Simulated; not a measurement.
The elements of this relaxed trial crystal are hidden behind letters.

```
lattice vectors (Å)
  -2.2000    2.2000    9.3299
   2.2000   -2.2000    9.3299
   2.2000    2.2000   -9.3299
fractional positions
X 0.6665 0.6665 0.0000
X 0.3335 0.3335 0.0000
Z 0.0000 0.0000 0.0000
Q 0.2500 0.7500 0.5000
Q 0.9168 0.4168 0.5000
Q 0.5832 0.0832 0.5000
```

Level of theory: DFT PBE, scalar-relativistic, plane waves, PAW. Cutoff 420 eV, Γ-centred 12×12×12 mesh (6-atom cell), Gaussian smearing of 0.02 eV, no spin polarisation.

| Item | Value |
| --- | --- |
| Space group | I-4m2 (No. 119) |
| Conventional cell | a = 4.400 Å, c = 18.660 Å |
| Volume per atom | 30.10 Å³ |
| Density | 4.50 g/cm³ |
| Formation energy | −0.169 eV/atom |
| Gap on the 12×12×12 mesh of the 6-atom cell | 0.60 eV |

Energies are uncorrected and count from the elements' standard states at the same level.

Problem. X is a p-block element of period 3, Z is a p-block element of period 4 and Q is a p-block element of period 5. Which elements are they?

Solution. X = Al, Z = Ga, Q = Sb, so the formula is Al2GaSb3. Density times volume gives a mean mass of 4.50 × 30.10/1.6605 = 81.6 u per atom, and this set has 81.5 u. Around Al lie 4 Sb at 2.69–2.70 Å; around Ga lie 4 Sb at 2.69 Å; Sb on a site of symmetry -4m2 has 4 Al at 2.70 Å; 1 more site not described. Other sets within the hints have nearly the same mass, so mass alone doesn't settle it; this one was computed.

These runs have no spin–orbit coupling, which can matter for Sb. Kohn–Sham gaps at this level usually fall short of measured ones. The missing spin–orbit coupling can work the other way here. A structure relaxed within its symmetry needn't be a true minimum.

Wall time of the runs with 6 atoms in the input, where recorded: PBE single point, 7.9 s; PBE cell relaxation (2 runs), 58 s to 3.8 min each. They ran on one thread of Intel Xeon 6975P-C (Granite Rapids). Launch command: `dft run input.yaml --threads 1 --pin off --max-ram 2560MiB --backend cpu --events-out ev --progress --plain --runs-dir out`. Each time covers all that its run computed. The hosts were shared, so the times are rough. The program was a development build.
